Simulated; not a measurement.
SrHg3O4: energy over elements and pressure against volume per atom

All results are calculated. Density functional energy, stress (positive in compression), forces and moments (in spheres) of a cell at fixed atoms, energy at zero smearing over the elements' standard states in the same functional; plane waves with PAW datasets, Gamma-centred k mesh.

Cell of the first row (space group Pm-3m, No. 221):
```
cell vectors (Å)
   4.7829     0.0000     0.0000
   0.0000     4.7829     0.0000
   0.0000     0.0000     4.7829
atoms (fractions of the cell vectors)
Sr  0.00000  0.00000  0.00000
Hg  0.00000  0.50000  0.50000
Hg  0.50000  0.00000  0.50000
Hg  0.50000  0.50000  0.00000
O   0.50000  0.00000  0.00000
O   0.50000  0.50000  0.50000
O   0.00000  0.00000  0.50000
O   0.00000  0.50000  0.00000
```

Settings of every row: functional PBE; dispersion none; spin none; wave cutoff 420 eV; k mesh 8x8x8; occupations gaussian; smearing width 0.1 eV.

Limits: no spin-orbit coupling, which can matter with elements this heavy; the cell comes from a prototype or a list of computed structures and needn't be the stable phase.

```csv
row,volume per atom (Å³),energy over elements (eV/atom),pressure (GPa)
1,13.677,-0.7237,17.49
2,14.143,?,?
3,14.61,-0.7936,7.16
4,15.076,-0.8086,3.23
5,16.008,-0.8088,-2.78
6,16.475,-0.7973,-5.06
7,17.096,-0.7727,-7.51
```

Question: what energy over elements and pressure should row 2 give?

Worked fit of energy over elements. Take u = (V_r/V)^(2/3) − 1 with V_r = 15.542 Å³ an atom, which is twice the finite (Eulerian) strain; such expansions in the strain, on which the Birch-Murnaghan equation of state is built, carry the rest volume and the bulk modulus. The shown rows have u = 0.08896, 0.04209, 0.0205, -0.0195, -0.03812, -0.06156. Least squares give energy over elements = −0.81304 − 0.0063 × u + 10.878 × u² + 5.43 × u³ eV/atom; a parabola predicts inner rows, each left out in turn, worse (root mean square 0.00074 against 6.6e-05 eV/atom). All shown rows lie on it to the printed digit. Its lowest point lies at u = 0.0003, or V = 15.54 Å³ an atom, and the curvature there gives the bulk modulus at fixed shape and fractions, B = (4/9)(1 + u)² E″(u)/V = 99.8 GPa. The withheld row has u = 0.0649, so the fit gives −0.81304 − 0.0063 × (0.0649) + 10.878 × (0.0649)² + 5.43 × (0.0649)³ = -0.7661 eV/atom.

The calculation gave -0.7662 eV/atom. The fit lies 0.0001 eV/atom (0.12 % of the column's range) above it, one unit of the last digit.

Worked fit of pressure. Take u = (V_r/V)^(2/3) − 1 with V_r = 15.542 Å³ an atom, which is twice the finite (Eulerian) strain; such expansions in the strain, on which the Birch-Murnaghan equation of state is built, carry the rest volume and the bulk modulus. The shown rows have u = 0.08896, 0.04209, 0.0205, -0.0195, -0.03812, -0.06156. Least squares give pressure = −0.045 + 149.61 × u + 490.6 × u² + 487 × u³ GPa; a parabola predicts inner rows, each left out in turn, worse (root mean square 0.066 against 0.0043 GPa). All shown rows lie on it to the printed digit. The pressure vanishes at u = 0.0003, or V = 15.53 Å³ an atom, and there the bulk modulus at fixed shape and fractions is B = −V dP/dV = (2/3)(1 + u) dP/du = 100 GPa. The withheld row has u = 0.0649, so the fit gives −0.045 + 149.61 × (0.0649) + 490.6 × (0.0649)² + 487 × (0.0649)³ = 11.86 GPa.

The calculation gave 11.86 GPa. The fit meets it to the printed digit.

Cost: 7 timed runs behind this (PBE single point; inputs of 8 atoms) needed 12 to 20 s of wall time each (median 16 s), on one thread of Arm Neoverse V1. Launch command: `dft run input.yaml --threads 1 --pin off --max-ram 2048MiB --backend cpu --events-out ev --progress --plain --runs-dir out`. The hosts were shared with other jobs. The program was a development build.
